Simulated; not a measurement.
# GaIr: a relaxation

The task is a relaxation on GaIr. The structure is shown as the input types it.

Computed with an electronic-structure code (DFT, PBE, all-electron LAPW, scalar-relativistic, unless a step's input says otherwise).

1 further run of the same task is left out (it didn't finish).

### Step 1. Starting point

Symmetry: Pm-3m, No. 221, cubic system. Conventional cell: a = 3.057 Å, b = 3.057 Å, c = 3.057 Å, α = 90.00°, β = 90.00°, γ = 90.00°. Ga (site symmetry m-3m) has 8 Ir at 2.65 Å as nearest neighbours. Around Ir (site symmetry m-3m) lie 8 Ga at 2.65 Å.

Coordinates:

```xyz
2
Lattice="3.0567 0.0000 0.0000 0.0000 3.0567 0.0000 0.0000 0.0000 3.0567" Properties=species:S:1:pos:R:3 pbc="T T T"
Ga    0.0000    0.0000    0.0000
Ir    1.5283    1.5283    1.5283
```

### Step 2. Input and run

The input, input.yaml:

```yaml
crystal:
  lattice:
    - [3.056659982, 0.0, 0.0]
    - [0.0, 3.056659982, 0.0]
    - [0.0, 0.0, 3.056659982]
  atoms:
    - { symbol: Ga, position: [0.0, 0.0, 0.0] }
    - { symbol: Ir, position: [0.5, 0.5, 0.5] }
kpoints:
  mp_grid: { grid: [1, 1, 1] }
scf:
  occupations: { method: fermi_dirac, width: 0.05 }
  max_iter: 80
hamiltonian:
  xc: pbe
  pseudopotentials: { kind: all_electron, lapw: { basis_error: 0.0005 } }
output:
  forces: true
  stress: true
  eigenvalues: true
relax:
  f_tol: 0.005
  max_steps: 12
  cell: {}
```

Launch:

```sh
> dft run input.yaml --threads 1 --pin off --max-ram 2048MiB --backend cpu --events-out ev --progress --plain --runs-dir out
```

**Question.** How will this run end, and is anything wrong with its input?

The run converged and reported no error. Convergence says nothing about whether the input makes sense.

Look at the input: kpoints.mp_grid.grid is [1, 1, 1]. Band dispersion is ignored when only one k-point is used.

Run again and compare: set kpoints.mp_grid.grid to [14, 14, 14].

Time and hardware: of two timed runs behind this (inputs of 2 atoms), the shorter took 8.9 s of wall time and the longer 83 s, on one thread of Arm Neoverse V1. The hosts were shared with other jobs. The program was a development build.
